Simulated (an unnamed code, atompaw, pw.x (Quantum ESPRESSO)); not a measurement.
**From atom to crystal: PAW (atompaw) potential for neodymium (Nd)**

atompaw 4.2.0.5 input, output lines left out:

```
Nd 60
LDA-PW scalarrelativistic loggrid 2001 logderivrange -5 5 251
6 6 5 4 0 0
6 0 1.75
6 1 0.25
5 2 0
4 3 4
0 0 0
c
c
c
c
v
v
c
c
c
v
v
c
c
v
v
3
3.00 3.00 2.60 2.80
n
n
y
2.3
n
y
0.3
n
bloechl besselshape
bessel
```

Atomic tests: cutoffs needed: 25 Ry and 35 Ry (the cutoffs (Ry, on a coarse ladder) from which the occupation-weighted sum of valence levels, in a spherical-Bessel basis at the reference potential, stays within 10 and 1 mRy of its value at 400 Ry); ghost test: no extra level below or beside the all-electron valence levels (s, p, d, f tested) (spherical-Bessel basis up to 400 Ry, 20 bohr box); lowest eigenvalue of the overlap operator: 0.42 (s channel).

Crystal test: diamond Nd in pw.x 7.5, no spin, 8³ k-points, Fermi–Dirac smearing 0.01 Ry, cutoffs 45/450 Ry. The reference is all-electron LAPW (unnamed code) with the same functional, mesh and smearing; V0 and B0 come from Birch–Murnaghan fits to the pressures at five volumes. Errors are pseudo minus all-electron; Δ is the rms difference of the E(V) curves that follow from these fits, minima aligned, over ±6 % about the mean V0. Mesh and smearing are coarse, so the numbers serve the comparison and aren't converged zero-temperature values; the lattice is a test structure that the element need not adopt. Spin polarisation and strong correlation are left out, which matters for this element.

```
V (Å³/atom)  P all-electron (GPa)  P pseudo (GPa)
     21.145                  7.84           20.73
     21.702                  3.61           14.70
     22.258                 -0.02            9.61
     22.814                 -3.14            5.24
     23.371                 -5.80            1.51
```

All-electron: a0 = 5.626 Å (V0 = 22.25 Å³/atom), B0 = 134.4 GPa.

Pseudopotential: mean pressure error (GPa): +9.86. The pressure does not cross zero within the volumes sampled, so no fit is given. The largest radius (3.00 bohr) exceeds half the bond length (2.30 bohr), so the spheres overlap, which is one possible source of error among others. This is a poor potential for the solid.

Q: At the middle volume, how do free energy and pressure move when the wave cutoff is lowered (ecutrho held at 450 Ry)?

A:

```tsv
cutoff (Ry)	shift of F (meV/atom)	shift of P (GPa)
20	+281.6	-4.14
27	+52.5	-0.86
36	+5.6	-0.11
```

The run at the middle volume (29 k-points, 21 iterations) took about 59 s on one core of a shared host (Intel(R) Xeon(R) 6975P-C, 192 threads, 378 GiB, load 37).
